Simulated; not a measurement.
All numbers below come from DFT PBE, scalar-relativistic, plane waves, PAW. Settings: cutoff 420 eV, Γ-centred meshes spaced at most about 0.3 Å⁻¹, and about 0.25 Å⁻¹ or finer for metals (2π included), Gaussian smearing. Cells run with spin keep no moment; the others have no spin polarisation.

Temperature and zero-point effects are left out.

Two forms of Ta2Ti were relaxed alike.

A.

Space group P6/mmm (No. 191). a = 2.858 Å, b = 2.858 Å, c = 8.130 Å, α = 90.00°, β = 90.00°, γ = 120.00°
```csv
atom,site,symmetry,x,y,z
Ti,1b,6/mmm,0.0000,0.0000,0.5000
Ta,2e,6mm,0.0000,0.0000,0.1664
```

B.

Space group P6/mmm (No. 191). a = 4.928 Å, b = 4.928 Å, c = 2.719 Å, α = 90.00°, β = 90.00°, γ = 120.00°
| atom | site | symmetry | x | y | z |
| --- | --- | --- | --- | --- | --- |
| Ti | 1a | 6/mmm | 0.0000 | 0.0000 | 0.0000 |
| Ta | 2c | -6m2 | 0.3333 | 0.6667 | 0.0000 |

**Question.** Which arrangement of the elements on these sites is preferred, and by what margin?

**Answer.** B is lower, by 19 meV/atom. The two share one framework of sites and differ in which element sits where. A has space group P6/mmm (No. 191), 19.2 Å³/atom and no gap on its mesh; B has space group P6/mmm (No. 191), 19.1 Å³/atom and no gap. Counting all near atoms (those within 1.25 times the shortest distance at each site), A and B both have Ta 8, Ti 8. Even the lower one lies +0.54 eV/atom against the reference forms of the elements (uncorrected), so neither is stable at this level. Both come from invented guesses. The lowest form computed isn't among them: it has Ti and Ta ordered on fcc sites, space group Immm (No. 71), 18.1 Å³/atom and lies 0.41 eV/atom below the best shown.

For metals, differences of a few meV/atom aren't resolved. Spin–orbit coupling, which can matter for Ta, is left out.
